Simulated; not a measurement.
Input

```yaml
crystal:
  lattice:
    - [0.0, 2.0387417239, 2.0387417239]
    - [2.0387417239, 0.0, 2.0387417239]
    - [2.0387417239, 2.0387417239, 0.0]
  atoms:
    - { symbol: W, position: [0.0, 0.0, 0.0] }
hamiltonian:
  xc: lda
  pseudopotentials:
    kind: paw
    paw:
      W: "pseudopotentials/W.paw"
basis:
  ecutwfc: 420
  fft_grid_basis: typed
kpoints:
  mp_grid: { grid: [15, 15, 15], shift: [0, 0, 0] }
magnetization:
  spin_polarized: false
scf:
  occupations: { method: fermi_dirac, width: 0.1 }
  lower_state_search: "off"
output:
  stress: true
```

Output

```
Warning: the record states the generating functional pbe (its physics header spells it `PBE`), which answers neither for hamiltonian.xc's functional nor for the lda family's — results may be inconsistent (PPs are generated against a specific XC)
Engine: dft, aarch64-unknown-linux-gnu
Pseudopotentials: kind: paw
Pseudopotential: W, paw, valence charge 14, recommended cutoff 420 eV (normal) 
Functional definition: SPW92
  exchange = slater_x
  correlation = pw_c
Crystal: 1 atoms, lattice volume = 16.948 Å³
Basis set: ecut = 420 eV, 331 PW (Γ)
Bands: 11, of which v1, the nominal top of the filled ones, is band 7 counted from 1 (6 counted from 0)
Symmetry: 48 space group operations
Space group: Fm-3m (ITA 225), of the structure as read, at distance tolerance 2.6e-5 Å
k-points: 120 of 3375
Non-local potential: W, projectors of the file, l = 0: 3, l = 1: 2, l = 2: 2, l = 3: 1
PAW form: soft (Blöchl's): semilocal exchange-correlation on the pseudo side does not see the compensation charge
PAW frozen core: W, regenerated for the run's functional, and the local potential with it (the file was generated under x = pbe(κ = 0.804, μ = 0.2195149727645171), c = pbe(β = 0.06672455060314922))
PAW one-centre angular grid: W, 590 points (default); XC on 64 Gauss nodes
Initial density: superposition of atomic densities (neutral atoms: chi_scale 0, normalization atom), corrected by the library's trained network
Initial wavefunctions: pseudopotential atomic-orbital guess
Functional: x = slater, c = lda
SCF iter   1: F=—  HF=-10129.288202 eV  |F-HF|=—  |Δ(HF+E_count)|=         —  Δρ=7.03e-3  dr2=6.82e-3  ethr=1.77e-3  ⟨swp⟩=5.1  Hψ=7065  notcnv=0
SCF iter   2: F=—  HF=-10129.285850 eV  |F-HF|=—  |Δ(HF+E_count)|=   2.35e-3  Δρ=2.69e-3  dr2=4.89e-4  ethr=4.87e-5  ⟨swp⟩=1.2  Hψ=2347  notcnv=0
SCF iter   3: F=—  HF=-10129.285818 eV  |F-HF|=—  |Δ(HF+E_count)|=   3.13e-5  Δρ=8.12e-4  dr2=3.54e-5  ethr=3.49e-6  ⟨swp⟩=1.0  Hψ=1324  notcnv=0
SCF iter   4: F=—  HF=-10129.285819 eV  |F-HF|=—  |Δ(HF+E_count)|=   6.20e-7  Δρ=4.58e-5  dr2=6.52e-8  ethr=2.53e-7  ⟨swp⟩=1.0  Hψ=1332  notcnv=0
iter 5 did not close the SCF: its close was put off for the readings that it lacked (scf_convergence_deferred on its scf_iter line)
SCF iter   5: F=-10129.285819 eV  HF=-10129.285819 eV  |F-HF|=3.51e-9  |Δ(HF+E_count)|=   9.95e-8  Δρ=5.70e-6  dr2=4.58e-9  ethr=4.66e-10  ⟨swp⟩=2.0  Hψ=2106  notcnv=0
SCF iter   6: F=-10129.285819 eV  HF=-10129.285819 eV  |F-HF|=5.46e-12  |Δ(HF+E_count)|=   2.08e-9  Δρ=3.24e-7  dr2=1.41e-11  ethr=3.27e-11  ⟨swp⟩=1.6  Hψ=4103  notcnv=0
SCF 1 converged in 6 iterations: F = -10129.285819 eV  dr2 = 1.41e-11
SCF converged after 6 iterations
Free energy (F): -10129.285819 eV
Harris-Foulkes:  -10129.285819 eV  (|F-HF|=5.46e-12)
Internal energy: -10129.245757 eV  (E = F + TS)
E sigma→0 (E₀):  -10129.265788 eV
Entropy (-TS):   -0.040062 eV (-40.062 meV/atom)
Fermi energy:    20.169876 eV
--- Per-component energies (eV) ---
  E_band       = -107.306591
  E_kinetic    = 447.843234
  E_local      = -653.314769  (includes V_loc(G=0)·N_el)
  E_nonlocal   = 6.463380
  E_hartree    = 229.527094
  E_xc         = -263.866794
  E_vxc        = -237.444551  (∫ρ·V_xc dr)
  E_paw        = -8309.418440  (= ΣΔE_a)
  E_vpaw       = -129.907913  (= ΣTr[D̂ρ^β])
  E_aug_tail   = -0.000056  (compensation charges beyond the density's cutoff)
  E_ewald      = -1586.762558
  E_core_change = 0.283153  (= ΣΔE_core)
  E_smearing   = -0.040062  (= −TS)
  E_closure    = -0.000000  (closes the sum)
  Σ components = -10129.285819   (vs F -10129.285819, Δ=0.00e0)
--- Stress (GPa, compression-positive) ---
      -20.804184       0.000000       0.000000
       -0.000000     -20.804184      -0.000000
        0.000000      -0.000000     -20.804184
  P = ⅓ Tr σ = -20.8042 GPa (-208.042 kbar)
```

The run behind this needed 0.71 s of wall time on 2 threads (processor not recorded). The program was a development build.
